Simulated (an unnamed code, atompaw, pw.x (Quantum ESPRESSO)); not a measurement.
## What a changed setting does to a pw.x run (bcc Ra)

Potential: PAW, atompaw 4.2.0.5, PBE; core [Xe] 4f14 5d10, reference 6s2 6p6 6d0 7s2 7p0; waves: 6s (bound): rc 3.00 bohr; 7s (bound): rc 3.00 bohr; 6p (bound): rc 2.74 bohr; 7p (bound, empty): rc 3.00 bohr; 6d (bound, empty): rc 3.00 bohr; 6d channel at 0.4 Ry: rc 3.00 bohr; local part: ultrasoft scheme with l = 3 at 0 Ry, radius 2.55 bohr; core correction: smooth core density matched at 1.95 bohr; augmentation: besselshape compensation charge, radius 2.85 bohr; PAW radius 3.00 bohr; waves and projectors: custom polynom vanderbiltortho.

The reference run (k-mesh 9³, cutoffs 40/400 Ry, Fermi–Dirac 0.01 Ry, mixing_beta 0.4, conv_thr 1e-9, no spin) gives 0.32 GPa at 68.232 Å³/atom, where all-electron LAPW gives 0.34 GPa. This run, with its own iteration cap, changes degauss to 1e-05, a wrong or extreme entry chosen on purpose.

```
&control
  calculation='scf', prefix='x', pseudo_dir='./', outdir='./tmp', tstress=.true., disk_io='none'
/
&system
  ibrav=0, nat=1, ntyp=1, ecutwfc=40, ecutrho=400, nbnd=12,
  occupations='smearing', smearing='fd', degauss=1e-05
/
&electrons
  conv_thr=1e-09, mixing_beta=0.4, electron_maxstep=70
/
ATOMIC_SPECIES
Ra 1.0 Ra.UPF
CELL_PARAMETERS angstrom
  -2.57420247 2.57420247 2.57420247
  2.57420247 -2.57420247 2.57420247
  2.57420247 2.57420247 -2.57420247
ATOMIC_POSITIONS crystal
Ra 0.0000 0.0000 0.0000
K_POINTS automatic
9 9 9 0 0 0
```

```bash
pw.x < Ra.scf.in > Ra.scf.out
```

Task: How does the run end?

Result: It converges in 9 iterations; the free energy moves by +36.5 meV/atom and the pressure by -0.02 GPa. With next to no smearing the run approaches the zero-width result on this mesh, which converges more slowly with k-points.

```
Message from routine setup:
     using ibrav=0 with symmetry is DISCOURAGED, use correct ibrav instead
     lattice parameter (alat)  =       8.4256  a.u.
     unit-cell volume          =     460.4524 (a.u.)^3
     number of electrons       =        10.00
     number of Kohn-Sham states=           12
     kinetic-energy cutoff     =      40.0000  Ry
     charge density cutoff     =     400.0000  Ry
     scf convergence threshold =      1.0E-09
     Exchange-correlation= SLA PW PBX PBC
     number of k points=    35  Fermi-Dirac smearing, width (Ry)=  0.0000
     iteration #  1     ecut=    40.00 Ry     beta= 0.40
     total energy              =    -910.89418723 Ry
     estimated scf accuracy    <       0.00207591 Ry
     iteration #  2     ecut=    40.00 Ry     beta= 0.40
     total energy              =    -910.89429364 Ry
     estimated scf accuracy    <       0.00049762 Ry
     iteration #  3     ecut=    40.00 Ry     beta= 0.40
     total energy              =    -910.89435244 Ry
     estimated scf accuracy    <       0.00002247 Ry
     [... 3 iterations left out ...]
     iteration #  7     ecut=    40.00 Ry     beta= 0.40
     total energy              =    -910.89436136 Ry
     estimated scf accuracy    <          6.9E-09 Ry
     iteration #  8     ecut=    40.00 Ry     beta= 0.40
     total energy              =    -910.89436136 Ry
     estimated scf accuracy    <          6.0E-09 Ry
     iteration #  9     ecut=    40.00 Ry     beta= 0.40
     the Fermi energy is     6.0113 ev
!    total energy              =    -910.89436136 Ry
     estimated scf accuracy    <          8.0E-10 Ry
     smearing contrib. (-TS)   =      -0.00000037 Ry
     The total energy is F=E-TS. E is the sum of the following terms:
     one-electron contribution =      -7.94523253 Ry
     hartree contribution      =       7.84545745 Ry
     xc contribution           =     -10.27443352 Ry
     ewald contribution        =     -37.40574856 Ry
     one-center paw contrib.   =    -863.11440383 Ry
     convergence has been achieved in   9 iterations
          total   stress  (Ry/bohr**3)                   (kbar)     P=        2.92
     Message from routine punch:
     Nothing written, as per user request (disk_io='none')
```

The run took about 21 s on one core of a shared host (Intel(R) Xeon(R) Platinum 8375C CPU @ 2.90GHz, 128 threads, 992 GiB, load 47).

The version of Quantum ESPRESSO was 7.5.
